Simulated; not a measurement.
# Two states of TiI2

```
Ti I
1.0
     2.00051    3.46499    6.71890
    -2.00051    3.46499    0.00000
     2.00051    3.46499   -6.71890
Ti I
2 4
Cartesian
  0.0000 0.0000 0.0000
  2.0005 3.4650 0.0000
  0.0000 2.3100 1.6797
  2.0005 5.7750 1.6797
  0.0000 4.6200 -1.6797
  2.0005 8.0850 -1.6797
```

Level: PBE; 420 eV; 5×5×5 Γ-centred mesh; fermi-dirac occupations (width 0.1 eV); the program, fixed geometry.

State A: Ti1 along (0.02, 0.03, -1.00), Ti2 along (0.02, 0.03, -1.00) (spinors with spin-orbit coupling). State B: Ti1 along (-0.49, -0.34, -0.80), Ti2 along (0.49, 0.34, 0.80) (spinors with spin-orbit coupling).

Compare the two self-consistent states.

State B is lower by 9.1 meV an atom at zero smearing; in free energy at this smearing B lies -10.4 meV an atom from A. So small a gap isn't resolved on this mesh where a state is a metal.

```
state  free energy (meV/atom)  largest moment in a small sphere (μB)  net moment (μB/cell)  gap on mesh (eV)  pressure (GPa)  largest force (eV/Å)
    A                    10.4                                   1.37                  3.95             metal             2.2                  0.07
    B                     0.0                                   1.24                  0.00             metal             1.5                  0.07
```

Origin: a known structure type with other elements, at an estimated volume, so it need not be a known compound. Caveats: the k mesh is coarse if the cell is a metal; the SCF threshold is loose for a stress.

Timing: of two timed runs behind this (inputs of 6 atoms), the shorter took 7.7 min of wall time and the longer 8.6 min, on 2 threads (processor not recorded). The program was a development build.
